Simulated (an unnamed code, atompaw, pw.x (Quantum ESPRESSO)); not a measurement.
W (Z = 74): does the PAW (atompaw) potential hold in the solid?

| Item | Value |
| --- | --- |
| Element | W (Z = 74) |
| Generator | atompaw 4.2.0.5 |
| Type | PAW |
| Functional | PBEsol |
| Relativity | scalar-relativistic |
| Frozen core | [Xe] 4f14 |
| Valence charge | 6 |
| Reference configuration | 5d4 6s1 6p1 |
| Partial waves | 6s (bound): rc 3.00 bohr; 6s channel at 2.55 Ry: rc 2.15 bohr; 6p (bound): rc 3.00 bohr; 6p channel at 1.55 Ry: rc 3.00 bohr; 5d (bound): rc 3.00 bohr; 5d channel at 1.55 Ry: rc 3.00 bohr |
| Local potential | bessel scheme, radius 2.90 bohr |
| Core correction | smooth core density matched at 1.55 bohr |
| Augmentation charge | sinc compensation charge, radius 2.54 bohr; PAW radius 3.00 bohr; waves and projectors: custom rrkj vanderbiltortho |

Atomic tests: cutoffs needed: 10 Ry and 18 Ry (the cutoffs (Ry, on a coarse ladder) from which the occupation-weighted sum of valence levels, in a spherical-Bessel basis at the reference potential, stays within 10 and 1 mRy of its value at 400 Ry); ghost test: no extra level below or beside the all-electron valence levels (s, p, d, f tested) (spherical-Bessel basis up to 400 Ry, 20 bohr box); lowest eigenvalue of the overlap operator: 0.43 (s channel).

Crystal test: bcc W in pw.x 7.5, no spin, 15³ k-points, Fermi–Dirac smearing 0.01 Ry, cutoffs 40/400 Ry. The reference is all-electron LAPW (unnamed code) with the same functional, mesh and smearing; V0 and B0 come from Birch–Murnaghan fits to the pressures at five volumes. Errors are pseudo minus all-electron; Δ is the rms difference of the E(V) curves that follow from these fits, minima aligned, over ±6 % about the mean V0. Mesh and smearing are coarse, so the numbers serve the comparison and aren't converged zero-temperature values; the lattice is a test structure that the element need not adopt.

```
V (Å³/atom)  P all-electron (GPa)  P pseudo (GPa)
     14.903                 18.56           36.66
     15.295                  8.81           24.88
     15.687                  0.22           14.54
     16.079                 -7.35            5.47
     16.471                -14.00           -2.48
```

All-electron: a0 = 3.155 Å (V0 = 15.70 Å³/atom), B0 = 321.1 GPa.

Pseudopotential: mean pressure error (GPa): +14.57; a0 (Å): 3.197; a0 error (%): +1.35; B0 error (%): +1.0; Δ (meV/atom): 46.1. The largest radius (3.00 bohr) exceeds half the bond length (2.58 bohr), so the spheres overlap, which is one possible source of error among others. This is a poor potential for the solid.

Question: At the middle volume, how do free energy and pressure move when the wave cutoff is lowered (ecutrho held at 400 Ry)?

Answer:

```csv
cutoff (Ry),shift of F (meV/atom),shift of P (GPa)
18,+6.5,-0.22
24,+1.8,+0.04
32,+0.2,+0.01
```

The 8 pw.x runs together took about 74 s on one core of a shared server CPU.
